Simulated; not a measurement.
A trial cell of Ta₅Si₂Pd, before relaxation:

```
Ta Si Pd
1.0
    -4.94500    4.94500    2.52000
     4.94500   -4.94500    2.52000
     4.94500    4.94500   -2.52000
Ta Si Pd
10 4 2
Direct
  0.72300 0.57400 0.29700
  0.07400 0.22300 0.29700
  0.92600 0.77700 0.70300
  0.27700 0.42600 0.70300
  0.77700 0.07400 0.85100
  0.42600 0.72300 0.14900
  0.25000 0.75000 0.50000
  0.75000 0.25000 0.50000
  0.57400 0.27700 0.85100
  0.22300 0.92600 0.14900
  0.83500 0.33500 0.17000
  0.16500 0.66500 0.83000
  0.66500 0.83500 0.50000
  0.33500 0.16500 0.50000
  0.25000 0.25000 0.00000
  0.75000 0.75000 0.00000
```

The calculation used an electronic-structure code, DFT PBE, scalar-relativistic, plane waves, PAW. Cutoff 420 eV, Gaussian smearing, Γ-centred meshes. Cell and atoms relax first on a coarse mesh, the cell is then made exact in the group found at 0.06 to 0.08 Å, and last on a converged mesh; the steps can't lower the symmetry of their start. No spin polarisation.

A guess keeps its type if space group and coordination stay and the shape of the cell changes little (axis ratios within about 15 %, angles within 6°); the volume may change.

**Question.** Does this structure survive the relaxation?

**Answer.** It keeps its type. The symmetry stays I4/mcm (No. 140). The volume per atom grows by 7.4 %, from 15.4 to 16.5 Å³. The shortest distance goes from 2.52 Å (Pd–Pd and Ta–Ta) to 2.57 Å (Pd–Pd and Ta–Ta). The ratio c/a of the conventional cell changes by a factor of 1.00. Counting neighbours within 15 % of an atom's shortest distance, the start has Pd 10, Si 10, Ta 6/9 and the end Pd 10, Si 10, Ta 6/9.

The last run used an 8×8×8 mesh for its 16-atom cell and Gaussian smearing of 0.10 eV. Spin–orbit coupling, which can matter for Ta, is left out. A structure relaxed within its symmetry needn't be a true minimum.

In counts of neighbours, a slash parts the counts of unlike sites.

Wall-clock times with 16 atoms in the input, where recorded: PBE single point, 83 s; PBE cell relaxation (2 runs), 2.1 to 7.8 min each. They ran on one thread of Intel Xeon Platinum 8375C (Ice Lake). Launch command: `dft run input.yaml --threads 1 --pin off --max-ram 2560MiB --backend cpu --events-out ev --progress --plain --runs-dir out`. Each time covers all that its run computed. The hosts were shared, and the program was a development build.
